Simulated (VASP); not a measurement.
Pd (an interface model), 6 atoms in the cell. The cell holds a interface, 6 atoms: a = 2.786 Å, b = 2.786 Å, c = 13.646 Å, α = 90.00°, β = 90.00°, γ = 120.00°. The cell was built by a generator and needn't be a form met in nature.

```yaml
Program: VASP 6.6.1
Task: relaxation of cell and atoms
Functional: PBE
Potentials_or_basis: VASP PAW PBE potentials, release 64 (Pd)
Cutoff: 700 eV
k_mesh: 19 × 19 × 6
Occupations: methfessel-paxton, width 0.1 eV
Spin: no spin polarisation
Dipole_correction: no
Further_INCAR_settings: ALGO = Normal; EDIFF = 1e-06; IBRION = 2; EDIFFG = -0.01; NSW = 90; ISIF = 3
```

Potentials or basis: VASP PAW PBE potentials, release 64 (Pd).

Launch:

```console
$ cat potpaw_PBE.64/Pd/POTCAR > POTCAR
$ mpirun -np 2 vasp_std > vasp.out
```

Hardware: 2 MPI ranks on Intel(R) Xeon(R) 6975P-C (Granite Rapids), with other jobs on the host.

Problem. How long does it take, and how much memory?

Solution. Wall time 6.5 min on 2 MPI ranks on Intel(R) Xeon(R) 6975P-C (Granite Rapids), with other jobs on the host, peak memory 0.67 GiB a rank. Counts: scf iterations 31, k points 160, ion steps 4.
